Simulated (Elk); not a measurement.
A metal with nuclear charge 74.47 (W–Re)

In a virtual crystal each site holds one averaged atom with a fractional nuclear charge, a model of a random alloy or of doping without local disorder.

Elk 11.2.3 (with local patches), all-electron APW+lo, PBE, scalar-relativistic bands, R·Kmax = 7.5, lmax = 8, energies extrapolated to zero smearing, Fermi–Dirac smearing of 0.054 eV, spheres of 2.40 bohr, meshes bcc 17×17×17, fcc 17×17×17, hcp 16×16×9; all structures at 14.65 Å³/atom, hcp at c/a = 1.62. For eight real non-magnetic metals such differences agreed with a second LAPW code within 2 meV/atom on the same meshes, but the meshes themselves leave up to 10 meV/atom. N(EF) comes from the interpolated density of states. The volume was set, not relaxed.

```json
{"structure": "bcc", "E − E(bcc, no spin) (meV/atom)": "0.0", "N(EF), interpolated DOS (states/eV/atom)": "?"}
{"structure": "fcc", "E − E(bcc, no spin) (meV/atom)": "153.2", "N(EF), interpolated DOS (states/eV/atom)": "0.79"}
{"structure": "hcp", "E − E(bcc, no spin) (meV/atom)": "219.5", "N(EF), interpolated DOS (states/eV/atom)": "?"}
```

Q: What belongs in the row "hcp", column "N(EF), interpolated DOS (states/eV/atom)"?

A: 1.25.

Q: Give the missing entry: row "bcc", column "N(EF), interpolated DOS (states/eV/atom)".

A: 0.75.

Cost: 3 timed runs behind this took 25 to 59 s of wall time each, on one thread of Arm Neoverse V2. Launch command: `OMP_NUM_THREADS=1 elk`. The hosts were shared with other jobs, which can slow a run.
